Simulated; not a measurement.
All numbers below come from an electronic-structure code, DFT PBE, scalar-relativistic, plane waves, PAW. Settings: cutoff 420 eV, Γ-centred meshes spaced at most about 0.3 Å⁻¹ (2π included), Gaussian smearing. No spin polarisation.

All energies are static (0 K, no zero-point motion).

Question: Order these relaxed structures of BaCdCl₄ by energy, lowest first, with the energy over the lowest of them.
A. Space group Immm (No. 71), orthorhombic, a = 4.196 Å, b = 7.392 Å, c = 14.275 Å. Ba has 8 Cl at 3.24 Å, 2 Ba at 4.20 Å and 4 Cd at 4.25 Å; around Cd lie 4 Cl at 2.53 Å, 2 Cd at 4.20 Å and 4 Ba at 4.25 Å; around Cl lie 1 Cd at 2.53 Å and 2 Ba at 3.24 Å.
B. Space group I-42m (No. 121), tetragonal, a = 6.942 Å, c = 8.028 Å. Ba has 8 Cl at 3.23–3.26 Å; Cd is surrounded by 4 Cl at 2.49 Å; Cl is surrounded by 1 Cd at 2.49 Å and 2 Ba at 3.23–3.26 Å.
C. Space group P4/mmm (No. 123), tetragonal, a = 4.896 Å, c = 7.140 Å. Ba is surrounded by 8 Cl at 3.13 Å; Cd has 8 Cl at 2.93 Å; Cl has 2 Cd at 2.93 Å, 2 Ba at 3.13 Å, 1 Cl at 3.24 Å and 4 Cl at 3.46 Å.

Answer: B (0 meV/atom), C (117 meV/atom), A (131 meV/atom). Counting Cl atoms around Ba and Cd (those within 1.25 times the shortest such distance or 1.15 times the sum of covalent radii; the shortest distance is added where it is long for a bond): B has Ba 8, Cd 4; C has Ba 8, Cd 8 from 2.9 Å; A has Ba 8, Cd 4. All come from invented guesses.

Weakly bound directions are ill-defined at this level, which has no dispersion term (Immm), and this can change margins and order among such cells. Cells relaxed within their symmetry can be saddle points. Some structure types and database cells were kept out of the candidates from the start, so a known form may be missing.
